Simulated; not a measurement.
Runs of the program on TiS. The structure is hexagonal, space group P-6m2 (No. 187). The conventional cell has a = 3.609 Å, b = 3.609 Å, c = 3.522 Å, α = 90.00°, β = 90.00°, γ = 120.00°. Around Ti (site symmetry -6m2) lie 6 S at 2.73 Å. S (site symmetry -6m2) has 6 Ti at 2.73 Å as nearest neighbours. The cell comes from a database or a generator and needn't be the stable form of this composition.

```csv
level,spin,U,fixed moment (μB),cutoff (eV),hubbard projectors,double counting,gap on the mesh (eV),pressure (GPa),moment (μB),largest force (eV/Å)
LDA+U,"collinear, random start",Ti d U = 5 eV,-,420,ortho-atomic (the default),fll (the default),0.55,-4.8,2.00,0.21
r2SCAN,"collinear, ferromagnetic start",-,-,500,-,-,-,-22.9,0.00,-
r2SCAN,"collinear, ferromagnetic start",-,4,500,-,-,-,-0.5,4.00,-
LDA+U,"collinear, random start",Ti d U = 3 eV,-,420,ortho-atomic (the default),fll (the default),(b),-9.2,2.00,(a)
r2SCAN,"collinear, random start",-,-,500,-,-,-,-22.9,0.00,-
```

Alike in all rows: task single point; potentials or basis built-in PAW; cell as given; k mesh 6 × 6 × 5; smearing gaussian 0.05 eV.

Q: Estimate the missing entries.

A: (a) 0.17; (b) none.

Caveats: the magnetic or orbital state may not be the lowest; the PAW data sets come from PBE, with cores solved anew for the run's functional, which leaves a small shift of forces and pressure; so large a pressure means that the cell lies far from this level's equilibrium, or that cutoff or potentials fall short (some runs); the starting moments weren't kept (some runs); odd divisions of the mesh miss points on the zone boundary, where band edges often lie, so the gap on the mesh can be too wide (some runs); the total moment is fixed, so each spin has its own Fermi level (some runs); the thresholds are loose for stress (some runs).

A k mesh can miss the band edges.

Wall time of the runs with 2 atoms in the input: r2SCAN single point (3 runs), 23 to 62 s each; LDA+U single point (2 runs), 89 s to 2.1 min each. They ran on 2 threads of Intel Xeon at 2.5 GHz (Skylake/Cascade Lake). Launch command: `dft run input.yaml --threads 2 --pin off --max-ram 5632MiB --backend cpu --events-out ev --progress --plain --runs-dir out`. This isn't a like-for-like benchmark. The hosts were shared, and the program was a development build.
